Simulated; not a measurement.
O started in the widest void in β-Si3N4, 43 atoms, charge −2 (first site at 0.068, 0.075, 0.448 in fractions of the cell)

All numbers come from an electronic-structure code (PAW, plane waves, no spin–orbit coupling) at the single k point (¼, ¼, ¼) without its symmetry partners. The atoms were relaxed with PBEsol in a fixed cell; other functionals are single points on those atoms unless said otherwise. The valence top and gap of the host come from its small cell on a dense mesh, with the band extrema sought between the mesh points, lined up by the mean potential, PBEsol gap 4.19 eV, HSE06 gap 5.76 eV. The charge correction uses an assumed dielectric constant of 8.

Relaxed structure:

```cif
data_structure
_symmetry_space_group_name_H-M 'P 1'
_symmetry_Int_Tables_number 1
_cell_length_a 7.6247
_cell_length_b 7.6247
_cell_length_c 8.7313
_cell_angle_alpha 90.000
_cell_angle_beta 90.000
_cell_angle_gamma 120.000
_cell_volume 439.60
loop_
_atom_site_label
_atom_site_type_symbol
_atom_site_fract_x
_atom_site_fract_y
_atom_site_fract_z
_atom_site_occupancy
Si1 Si 0.17360 0.76485 0.08134 1
Si2 Si 0.17286 0.75294 0.41459 1
Si3 Si 0.16622 0.76947 0.74648 1
Si4 Si 0.23476 0.40544 0.08967 1
Si5 Si 0.21262 0.35896 0.43286 1
Si6 Si 0.24154 0.42158 0.75251 1
Si7 Si 0.59468 0.82808 0.08254 1
Si8 Si 0.57918 0.81773 0.41538 1
Si9 Si 0.59483 0.82961 0.74901 1
Si10 Si 0.82460 0.23383 0.24956 1
Si11 Si 0.81585 0.23196 0.58007 1
Si12 Si 0.83032 0.23737 0.91399 1
Si13 Si 0.76695 0.59436 0.24901 1
Si14 Si 0.74864 0.58163 0.58134 1
Si15 Si 0.76724 0.59486 0.91549 1
Si16 Si 0.40663 0.16419 0.24722 1
Si17 Si 0.36085 0.16455 0.57039 1
Si18 Si 0.40385 0.17539 0.91004 1
N1 N 0.33466 0.66612 0.08491 1
N2 N 0.32261 0.64330 0.41393 1
N3 N 0.33328 0.67943 0.75933 1
N4 N 0.66541 0.33378 0.24167 1
N5 N 0.64925 0.32224 0.58042 1
N6 N 0.66629 0.33414 0.91264 1
N7 N 0.33170 0.02743 0.07540 1
N8 N 0.36121 0.01252 0.40637 1
N9 N 0.31521 0.03123 0.74610 1
N10 N 0.97214 0.30193 0.08279 1
N11 N 0.96169 0.31429 0.41502 1
N12 N 0.97370 0.30275 0.74638 1
N13 N 0.69967 0.67146 0.08153 1
N14 N 0.70105 0.67342 0.41233 1
N15 N 0.71109 0.68330 0.75279 1
N16 N 0.67221 0.96941 0.24809 1
N17 N 0.66616 0.96690 0.58191 1
N18 N 0.67208 0.97446 0.91640 1
N19 N 0.02797 0.69806 0.24595 1
N20 N 0.02056 0.69016 0.58090 1
N21 N 0.02678 0.69504 0.91663 1
N22 N 0.29916 0.32014 0.25053 1
N23 N 0.37142 0.40430 0.60064 1
N24 N 0.30239 0.33567 0.91995 1
O1 O 0.12440 0.11086 0.49759 1
```

Chemical potentials μ are those of reference phases of the elements at zero temperature by the same functional (the usual solids, diamond for C, grey Sn, and the molecules H2, N2, O2, F2, Cl2, Br2 and S8).

| functional | E(defect) − E(host) − Σ nμ + q·E_VBM (eV) | monopole (eV) | alignment (eV) | formation energy at E_F = VBM (eV) | moment (μB) | wall time, shared host |
| --- | --- | --- | --- | --- | --- | --- |
| PBEsol | 3.97 | 1.33 | -0.37 | 4.93 | 0 (no spin) | 23 s on 7 threads of Neoverse-V2 (relaxation) |
| HSE06 | 6.23 | 1.33 | -0.31 | 7.25 | 0 (no spin) | 42 s on 7 threads of Neoverse-V2 |

HSE06 one-electron levels near the gap (the ten most localised at most), from the host's valence top, not corrected for the charge's images:

```csv
level (eV),spin,filling,atoms sharing it,element of the atom with most weight
-0.20,both,2.00,10.6,N
-0.03,both,2.00,9.9,O
0.51,both,2.00,4.1,O
```

All elements are taken at their own reference at once; growth conditions shift these energies, within the limits that competing phases set.

One k point and a cell of this size can leave errors of several tenths of an eV in such numbers.
